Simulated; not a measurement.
The elements of this relaxed trial crystal are hidden behind letters.

```
lattice vectors (Å)
   5.4659    0.0000    0.0000
  -2.7330    4.7336    0.0000
   0.0000    0.0000    4.4745
fractional positions
X 0.0000 0.0000 0.0000
Z 0.5000 0.0000 0.5000
Z 0.0000 0.5000 0.5000
Z 0.5000 0.5000 0.5000
Z 0.0000 0.0000 0.5000
Q 0.5000 0.0000 0.0000
Q 0.0000 0.5000 0.0000
Q 0.5000 0.5000 0.0000
```

Theory: DFT PBE, scalar-relativistic, plane waves, PAW. Settings of the last relaxation (8-atom cell): 420 eV, 6×6×8 k points, Gaussian smearing of 0.10 eV, no spin polarisation.

```
Space group                              : P6/mmm (No. 191)
Conventional cell                        : a = 5.466 Å, c = 4.474 Å
Volume per atom                          : 14.47 Å³
Density                                  : 7.86 g/cm³
Energy over the elements                 : −0.43 eV/atom
Gap on the 6×6×8 mesh of the 8-atom cell : 0 eV (a metal)
```

Energies are uncorrected and count from the elements' standard states at the same level.

**Question.** X is a d-block element of period 4, Z is a d-block element of period 5 and Q is a p-block element of period 2. Which elements are they?

**Answer.** X = Zn, Z = Pd, Q = F, so the formula is ZnPd4F3. Density times volume gives a mean mass of 7.86 × 14.47/1.6605 = 68.5 u per atom, and this set has 68.5 u. Zn is surrounded by 2 Pd at 2.24 Å and 6 F at 2.73 Å; Pd on a site of symmetry mmm is surrounded by 2 F at 2.24 Å and 6 Pd at 2.73 Å; around F lie 2 Pd at 2.24 Å, 2 Zn at 2.73 Å and 4 F at 2.73 Å; 1 more site not described. Other sets within the hints have nearly the same mass, so mass alone doesn't settle it; this one was computed.

An odd number of electrons in the primitive cell allows no gap without spin; a larger cell or a magnetic state could open one. A structure relaxed within its symmetry needn't be a true minimum. Another cell of the same search, in Cmmm, lies 74 meV/atom lower, so this cell isn't the stable form at this level.

Wall time of the runs with 8 atoms in the input, where recorded: PBE single point (2 runs), 24 to 28 s each; PBE cell relaxation (3 runs), 62 s to 3.5 min each. They ran on one thread of Intel Xeon 6975P-C (Granite Rapids). Launch command: `dft run input.yaml --threads 1 --pin off --max-ram 2560MiB --backend cpu --events-out ev --progress --plain --runs-dir out`. This isn't a like-for-like benchmark. The hosts were shared with other jobs. The program was a development build.
